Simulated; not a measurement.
Below is a relaxed structure of CaGe4. The cell was found from a structure generator's guess, not taken from experiment.

Theory: DFT PBE, scalar-relativistic, plane waves, PAW. Cutoff 420 eV, Γ-centred mesh, Gaussian smearing, no spin polarisation.

```xyz
5
Lattice="4.2128 0.0000 0.0000 0.0000 5.9437 0.0000 0.0000 0.0000 4.5219" Properties=species:S:1:pos:R:3 pbc="T T T"
Ca    2.1064    2.9719    2.5121
Ge    0.0000    4.2133    0.2399
Ge    2.1064    0.0000    4.1241
Ge    0.0000    1.7304    0.2399
Ge    0.0000    0.0000    2.3009
```

Energies over the elements count from the elements' standard structures at the same level, with no fitted energy shifts.

**Question.** What space group does it have?

**Answer.** Pmm2 (No. 25). Conventional cell: a = 4.213 Å, b = 5.944 Å, c = 4.522 Å. Around Ca lie 10 Ge at 3.32–3.38 Å and 4 Ge at 3.65 Å; Ge on a site of symmetry m is surrounded by 1 Ge at 2.48 Å, 3 Ge at 2.69–2.80 Å, 1 Ge at 3.01 Å and 4 Ca at 3.32–3.34 Å; Ge on a site of symmetry mm2 is surrounded by 6 Ge at 2.79–2.80 Å, 2 Ca at 3.38 Å and 2 Ge at 3.42 Å; Ge on a second site of symmetry mm2 has 4 Ge at 2.69–2.79 Å, 2 Ge at 3.01 Å, 2 Ge at 3.42 Å and 4 Ca at 3.65 Å.

**Question.** What is its formation energy per atom?

**Answer.** −0.09 eV/atom. A negative formation energy is needed for stability but isn't enough: competing phases decide.

**Question.** Is it a metal?

**Answer.** Yes, bands cross the Fermi level on the 10×8×8 mesh.

The last run used a 10×8×8 mesh (in the run's order of axes) for its 5-atom cell and Gaussian smearing of 0.10 eV. Symmetry constrained the relaxation, so the result can be a saddle point.

Wall-clock times with 5 atoms in the input, where recorded: PBE single point, 10 s; PBE cell relaxation (2 runs), 3.5 to 23 min each. They ran on one thread of Arm Neoverse V1. Launch command: `dft run input.yaml --threads 1 --pin off --max-ram 2560MiB --backend cpu --events-out ev --progress --plain --runs-dir out`. The times give a sense of scale, and aren't a controlled comparison. The hosts were shared, so the times are rough. The program was a development build.
